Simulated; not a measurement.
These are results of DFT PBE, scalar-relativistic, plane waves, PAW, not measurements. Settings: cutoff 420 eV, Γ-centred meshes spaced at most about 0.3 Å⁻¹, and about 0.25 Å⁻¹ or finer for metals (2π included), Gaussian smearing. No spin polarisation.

Each guess is relaxed in cell and atoms at zero pressure, on a coarse mesh first where it starts far from rest and then on a converged one. The steps can't lower the symmetry of the start, but it can rise. Energies are static (0 K, no zero-point motion).

Two unrelaxed guesses for InTe₄W:

A.

```xyz
6
Lattice="6.3259 0.0000 0.0000 0.0000 6.3259 0.0000 0.0000 0.0000 4.8680" Properties=species:S:1:pos:R:3 pbc="T T T"
In    0.0000    0.0000    2.4340
Te    1.8340    0.0000    0.0000
Te    4.4919    0.0000    0.0000
Te    0.0000    1.8340    0.0000
Te    0.0000    4.4919    0.0000
W     3.1629    3.1629    0.0000
```

B.

```xyz
6
Lattice="6.5676 0.0000 0.0000 -3.2838 5.6877 0.0000 0.0000 0.0000 5.0154" Properties=species:S:1:pos:R:3 pbc="T T T"
In    3.2838    1.8959    0.0000
Te    0.0000    3.7918    0.0000
Te    1.6221    4.7283    2.5077
Te   -1.6221    4.7283    2.5077
Te    0.0000    1.9188    2.5077
W     0.0000    0.0000    0.0000
```

Question: Where do they end, and which end is lower?

Answer: B ends lower, by 1.01 eV/atom. A: P4/mmm at 32.5 Å³/atom → P4/mmm at 38.1 Å³/atom; B: P-6m2 at 31.2 Å³/atom → P-6m2 at 37.8 Å³/atom. Counting Te atoms around In and W (those within 1.25 times the shortest such distance or 1.15 times the sum of covalent radii, 1.27 where that leaves under three; a plus sign parts nearer from farther groups; the shortest distance is added where it exceeds 1.18 times the sum of covalent radii), the end of A has In 8 from 3.3 Å, W 8+16 from 4.7 Å and the end of B has In 15 from 4.7 Å, W 6. The end of A holds Te–Te chains (shortest 2.87 Å); in the end of B the shortest Te–Te distance is 3.38 Å, near bonding range too. End of A. Conventional cell: a = 8.858 Å, c = 2.913 Å. In has 2 In at 2.91 Å and 8 Te at 3.33 Å; around Te lie 3 Te at 2.87–2.91 Å and 2 In at 3.33 Å; W is surrounded by 2 W at 2.91 Å. End of B. Conventional cell: a = 8.809 Å, c = 3.376 Å. Around In lie 2 In at 3.38 Å; Te on a site of symmetry -6m2 is surrounded by 8 Te at 3.38–3.39 Å; around W lie 6 Te at 2.73 Å and 2 W at 3.38 Å; 1 more site not described.

Ends held by symmetry can be saddle points. Neither end is the lowest form computed: that has space group P4/mmm (No. 123) and lies 237 meV/atom below the better end. Even the lowest of the cells shown lies +0.34 eV/atom against the elements. Spin–orbit coupling, which can matter for Te and W, is left out. Some candidate types were left out of the draw beforehand, so a known form may be missing.
